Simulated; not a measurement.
TaP:

```xyz
2
Lattice="2.9187 0.0000 0.0000 -1.4593 2.5277 0.0000 0.0000 0.0000 4.9507" Properties=species:S:1:pos:R:3 pbc="T T T"
Ta    0.0000    0.0000    2.4753
P     0.0000    0.0000    0.0000
```

The cell was built by a generator and needn't be a form met in nature.

| Item | Value |
| --- | --- |
| Program | unnamed code |
| Task | relaxation of cell and atoms |
| Functional | B3LYP |
| Potentials or basis | built-in PAW |
| Cutoff | 420 eV (not typed: the program's choice for these potentials) |
| k mesh | 5 × 5 × 3 |
| Occupations | fermi-dirac, width 0.05 eV |
| Spin | no spin polarisation |

At the start: volume 18.26 Å³/atom.

Q: Where does the relaxation end?

A: It ends after 5 steps and the volume is 18.74 Å³/atom (+2.6 %); space group P6/mmm (No. 191, to 0.05 Å).

The path:
```csv
step,energy change (eV),largest force (eV/Å),volume (Å³)
1,0.0000,0.0000,36.52
2,-0.0088,0.0000,37.53
3,-0.0089,0.0000,37.49
4,-0.0089,0.0000,37.49
5,-0.0091,0.0000,37.49
```

Final structure:
```cif
data_structure
_symmetry_space_group_name_H-M 'P 1'
_symmetry_Int_Tables_number 1
_cell_length_a 2.9548
_cell_length_b 2.9548
_cell_length_c 4.9577
_cell_angle_alpha 90.000
_cell_angle_beta 90.000
_cell_angle_gamma 120.000
_cell_volume 37.49
loop_
_atom_site_label
_atom_site_type_symbol
_atom_site_fract_x
_atom_site_fract_y
_atom_site_fract_z
_atom_site_occupancy
Ta1 Ta 0.00000 0.00000 0.50000 1
P1 P 0.00000 0.00000 0.00000 1
```

Caveat: the k mesh is coarse (spacing up to 0.50 Å⁻¹), so the values aren't converged, least of all with exact exchange; the plane-wave basis is chosen anew once the cell has moved, so the energies of steps on either side of that aren't comparable; the PAW data sets come from PBE, with cores solved anew for the run's functional, which leaves a small shift of forces and pressure.

Cost: the B3LYP cell relaxation behind this (2 atoms in its input) took 31 s on one NVIDIA H100 GPU, with 2 threads of AMD EPYC 7R13 (Zen 3). The host was shared with other jobs. The program was a development build.
